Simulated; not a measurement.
# Is this Zn₄S₃O structure a true minimum?

The structure comes from a generated guess, relaxed at this level; another structure or a mixture of phases may lie lower.

All numbers below come from DFT PBE, scalar-relativistic, plane waves, PAW. Settings: cutoff 420 eV, Γ-centred mesh 8×8×8 on the computed 8-atom cell, Gaussian smearing of 0.02 eV; no spin polarisation.

The cell below (8 atoms, space group I-42m (No. 121)) is relaxed within its symmetry.

```
Zn S O
1.0
    -2.62258    2.62258    5.19954
     2.62258   -2.62258    5.19954
     2.62258    2.62258   -5.19954
Zn S O
4 3 1
Direct
  0.66159 0.66159 0.55284
  0.89124 0.33841 0.00000
  0.10876 0.10876 0.44716
  0.33841 0.89124 0.00000
  0.25000 0.75000 0.50000
  0.50000 0.50000 0.00000
  0.75000 0.25000 0.50000
  0.00000 0.00000 0.00000
```

For the test it was strained at random (σ = 1.5 % a component), the atoms were moved at random (σ = 0.15 Å), and all was relaxed again on a coarse 4×4×4 mesh (in the run’s order of axes) with 0.10 eV smearing, with no symmetry imposed.

Question: Is the structure stable against such a distortion?

Answer: It returns, within 1 meV/atom of the unmoved cell on that mesh and with the same symmetry when read at 0.1 Å. So it is stable against the distortions that fit this cell and that this random move excites. Modes that don't fit the cell aren't tested.

Wall-clock times with 8 atoms in the input, where recorded: PBE single point, 5.9 s; PBE cell relaxation (2 runs), 55 s to 1.9 min each. They ran on one thread of Intel Xeon Platinum 8488C (Sapphire Rapids). Launch command: `dft run input.yaml --threads 1 --pin off --max-ram 2560MiB --backend cpu --events-out ev --progress --plain --runs-dir out`. This isn't a like-for-like benchmark. The hosts were shared, and the program was a development build.
